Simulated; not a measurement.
The calculation used DFT PBE, scalar-relativistic, plane waves, PAW. Cutoff 420 eV, Γ-centred meshes of about 0.25 Å⁻¹ or finer for metals and 0.3 Å⁻¹ for insulators (2π included), Gaussian smearing. Collinear spin where magnetic atoms keep a moment.

Relaxed structures of NaMnCl3, with energies over the first row. Coordination counts Cl atoms around Mn and Na (those within 1.25 times the shortest such distance or 1.15 times the sum of covalent radii; a plus sign parts nearer from farther groups; the shortest distance is added where it is long for a bond).

```json
{"#": "1", "form": "cubic perovskite type, Pm-3m", "sites": "Na 1b; Mn 1a; Cl 3d", "V (Å³/atom)": "25.2", "coordination": "Na 12 from 3.5 Å, Mn 6", "ΔE (meV/atom)": "0", "moments": "ferromagnetic moments up to 4.4 μB"}
{"#": "2", "form": "P4mm", "sites": "Na 1b; Mn 1b; Cl 1b, 2c", "V (Å³/atom)": "34.0", "coordination": "Na 1+4, Mn 1+4", "ΔE (meV/atom)": "90", "moments": "ferromagnetic moments up to 4.2 μB"}
```

A further structure, relaxed alike (ferromagnetic moments up to 4.2 μB):

```cif
data_structure
_symmetry_space_group_name_H-M 'P 1'
_symmetry_Int_Tables_number 1
_cell_length_a 4.7931
_cell_length_b 4.7931
_cell_length_c 6.0624
_cell_angle_alpha 90.000
_cell_angle_beta 90.000
_cell_angle_gamma 90.000
_cell_volume 139.28
loop_
_atom_site_label
_atom_site_type_symbol
_atom_site_fract_x
_atom_site_fract_y
_atom_site_fract_z
_atom_site_occupancy
Na1 Na 0.00000 0.00000 0.89931 1
Mn1 Mn 0.50000 0.50000 0.51462 1
Cl1 Cl 0.50000 0.50000 0.13463 1
Cl2 Cl 0.00000 0.50000 0.64667 1
Cl3 Cl 0.50000 0.00000 0.64667 1
```

Question: Place it among the others.

Answer: It is the lowest, 45 meV/atom below row 1, with space group P4mm (No. 99) and 27.9 Å³/atom. Counting Cl atoms around Mn and Na, this cell has Na 4, Mn 1+4 and row 1 has Na 12 from 3.5 Å, Mn 6. Around Na lie 4 Cl at 2.84 Å; around Mn lie 1 Cl at 2.30 Å and 4 Cl at 2.53 Å; Cl on a site of symmetry 4mm is surrounded by 1 Mn at 2.30 Å; Cl on a site of symmetry 2mm is surrounded by 2 Mn at 2.53 Å and 2 Na at 2.84 Å.

No dispersion correction is applied, so the spacing and binding between layers, chains or molecules are poorly described (P4mm at 27.9 Å³/atom), and this can change margins and order among such cells. No Hubbard U is applied to the 3d shell of Mn. Another magnetic order may lie lower. Cells relaxed within their symmetry can be saddle points. The part of the Crystallography Open Database at hand lists NaMnCl3 in space group No. 148, which no cell shown has. Some candidate types were left out of the draw beforehand, so a known form may be missing.

Timing: 3 of the runs behind this (PBE cell relaxation; inputs of 5 atoms) took 30 s to 2.6 min of wall time each, on one thread of Arm Neoverse V1. Launch command: `dft run input.yaml --threads 1 --pin off --max-ram 2560MiB --backend cpu --events-out ev --progress --plain --runs-dir out`. The hosts were shared with other jobs. The program was a development build.
